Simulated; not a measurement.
## RbH (rocksalt) under strain

Rocksalt RbH, relaxed with r2SCAN in a plane-wave code. It is cubic, Fm-3m (No. 225); a = 6.004 Å in the conventional setting, 27.06 Å³ an atom. Around Rb lie 6 H at 3.00 Å; around H lie 6 Rb at 3.00 Å.

The axes x, y and z are those of this cell:
```
Rb H
1.0
     0.00000    3.00212    3.00212
     3.00212    0.00000    3.00212
     3.00212    3.00212    0.00000
Rb H
1 1
Direct
  0.00000 0.00000 0.00000
  0.50000 0.50000 0.50000
```

Unstrained: With PBE the gap is 2.911 eV and direct, at L. With r2SCAN the gap is 3.323 eV and direct, at L. With HSE06 the gap is 3.907 eV and direct, at L. Meshes: PBE 8×8×8, r2SCAN 8×8×8, HSE06 6×6×6. Strains are changes of length per length, and xy shears are angles. After each strain the atoms were relaxed again with r2SCAN within the symmetry that the strain leaves, so tilts or polar shifts that break it weren't tested; points keep the names that they have in the unstrained zone. No spin polarisation and no zero-point or thermal motion.

Changes of the least gap in eV (an overlap counts as a negative gap):
```csv
strain,volume change (%),space group,PBE,r2SCAN,HSE06,"energy rise, r2SCAN (meV/atom)"
"xy shear, engineering strain (angle) -2.29 %",0.0,Immm,-0.037,-0.035,-0.038,0.3
uniaxial -1.33 % along x,-1.3,I4/mmm,-0.007,-0.007,-0.003,0.4
"epitaxial +2.54 % in the plane normal to [111], free normal strain -1.80 %",+3.2,R-3m,-0.077,-0.075,-0.092,2.5
```

Xy shear, engineering strain (angle) -2.29 %. HSE06: the gap goes from 3.907 to 3.869 eV (-0.038 eV); it turns from direct (L) to indirect (L → L [(0, 1/2, 0)]); least and direct gap lie within 0.04 eV, so its kind isn't settled. Stress change with r2SCAN, compression positive: xx 0.00, yy 0.00, zz 0.00, xy +0.16 GPa.

Uniaxial -1.33 % along x, other directions held. HSE06: the gap goes from 3.907 to 3.904 eV (-0.003 eV). Stress change with r2SCAN, compression positive: xx +0.40, yy +0.06, zz +0.06 GPa.

Epitaxial +2.54 % in the plane normal to [111], free normal strain -1.80 %. HSE06: the gap goes from 3.907 to 3.815 eV (-0.092 eV); it turns from direct (L) to indirect (L → L [(0, 0, 1/2)]). Stress change with r2SCAN, compression positive: xx -0.38, yy -0.38, zz -0.38, xy +0.19, xz +0.19, yz +0.19 GPa.

The meshes of the hybrids are coarse, so their gaps aren't converged to the digits shown.

Wall time of the runs with 2 atoms in the input: PBE single point (4 runs), 0.75 to 1.8 s each; r2SCAN single point (4 runs), 1.9 to 4.5 s each; HSE06 single point (4 runs), 21 to 92 s each. They ran on 2 to 4 threads (processor not recorded). Launch command of the longest: `dft run input.yaml --threads 2 --pin off --max-ram 2211MiB --backend cpu --events-out ev --progress --plain --runs-dir out`. Each time covers all that its run computed. The program was a development build.
